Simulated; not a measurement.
**What DFT gives for SnP**

```
Sn P
1.0
     0.00000    2.81555    2.81555
     2.81555    0.00000    2.81555
     2.81555    2.81555    0.00000
Sn P
1 1
Direct
  0.00000 0.00000 0.00000
  0.50000 0.50000 0.50000
```

Level: r2SCAN, no spin polarisation; 500 eV; 10×10×10 Γ-centred mesh; gaussian occupations (width 0.0479 eV); the program, fixed geometry.

Problem. What is the formation energy?

Solution. 0.01 eV an atom against the elements' usual phases (free molecules for gases, crystals otherwise, with no correction for O₂ or N₂), too near zero to call. Relaxing would lower it.

Problem. Which element gives electrons and which takes them?

Solution. Bader charges in e: Sn +0.92, P -0.92. In the mean Sn gives up most and P takes most.

Problem. Is there a gap?

Solution. It is a metal, with about 0.92 states/eV a cell as the mean within 0.25 eV of the Fermi level, mostly P p (45 %), Sn p (25 %) and Sn s (22 %).

Problem. Is the cell too large or too small?

Solution. The pressure is -3.1 GPa (compression positive), so with the atoms held at these fractions the cell would first shrink.

Problem. What do density and ELF say about some of the short contacts?

Solution. Sn–P at 2.82 Å: least valence density 0.31 e/Å³ and ELF 0.49 there. Both are smooth PAW fields, read partly inside the augmentation spheres.

Origin: a known structure type with other elements, at an estimated volume, so it need not be a known compound.

Time and hardware: the run behind this (2 atoms in its input) needed 10 s of wall time on one thread (processor not recorded). Launch command: `dft run input.yaml --threads 1 --pin off --max-ram 2560MiB --backend cpu --events-out ev --progress --plain --runs-dir out`. The program was a development build.
